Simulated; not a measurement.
# SnO: a single-point run

Aim: a sound single-point run of SnO. The structure is shown as the input types it. The cell is built on a prototype (CsCl type) and needn't be the phase found in nature.

Method: density functional or hybrid calculation with the settings of its input, plane waves (as first typed).

4 further runs of the same task are left out: 4 that didn't finish.

**1. Starting point**

The structure is cubic, space group Pm-3m (No. 221). The conventional cell has a = 3.103 Å, b = 3.103 Å, c = 3.103 Å, α = 90.00°, β = 90.00°, γ = 90.00°. Sn (site symmetry m-3m) has 8 O at 2.69 Å as nearest neighbours. O (site symmetry m-3m) is surrounded by 8 Sn at 2.69 Å.

Structure file:

```cif
data_structure
_symmetry_space_group_name_H-M 'P 1'
_symmetry_Int_Tables_number 1
_cell_length_a 3.1034
_cell_length_b 3.1034
_cell_length_c 3.1034
_cell_angle_alpha 90.000
_cell_angle_beta 90.000
_cell_angle_gamma 90.000
_cell_volume 29.89
loop_
_atom_site_label
_atom_site_type_symbol
_atom_site_fract_x
_atom_site_fract_y
_atom_site_fract_z
_atom_site_occupancy
Sn1 Sn 0.00000 0.00000 0.00000 1
O1 O 0.50000 0.50000 0.50000 1
```

**2. Input and run**

Input file input.yaml:

```yaml
crystal:
  lattice:
    - [3.1034067823, 0.0, 0.0]
    - [0.0, 3.1034067823, 0.0]
    - [0.0, 0.0, 3.1034067823]
  atoms:
    - { symbol: Sn, position: [0.0, 0.0, 0.0] }
    - { symbol: O, position: [0.5, 0.5, 0.5] }
kpoints:
  mp_grid: { grid: [6, 6, 6] }
hamiltonian:
  xc: pbe
scf:
  occupations: { method: methfessel_paxton, width: 4 }
  n_extra_bands: 4
output:
  forces: true
  stress: true
  eigenvalues: true
```

On the command line:

```bash
$ dft run input.yaml --threads 4 --pin off --max-ram 3686MiB --backend cpu --events-out ev --progress --plain --runs-dir out
```

What happens when this is run?

The program finished normally. Convergence says nothing about whether the input makes sense.

In the input, scf.occupations.method is methfessel_paxton; scf.occupations.width is 4. A smearing this wide moves electrons out of filled levels into empty ones.

The test: delete scf.occupations.width (the default then holds) and set scf.occupations.method to fixed.

Run times: two timed runs behind this (inputs of 2 atoms) took 2 s of wall time each, on 4 threads (processor not recorded). Among them: PBE single point, 2 s. The program was a development build.
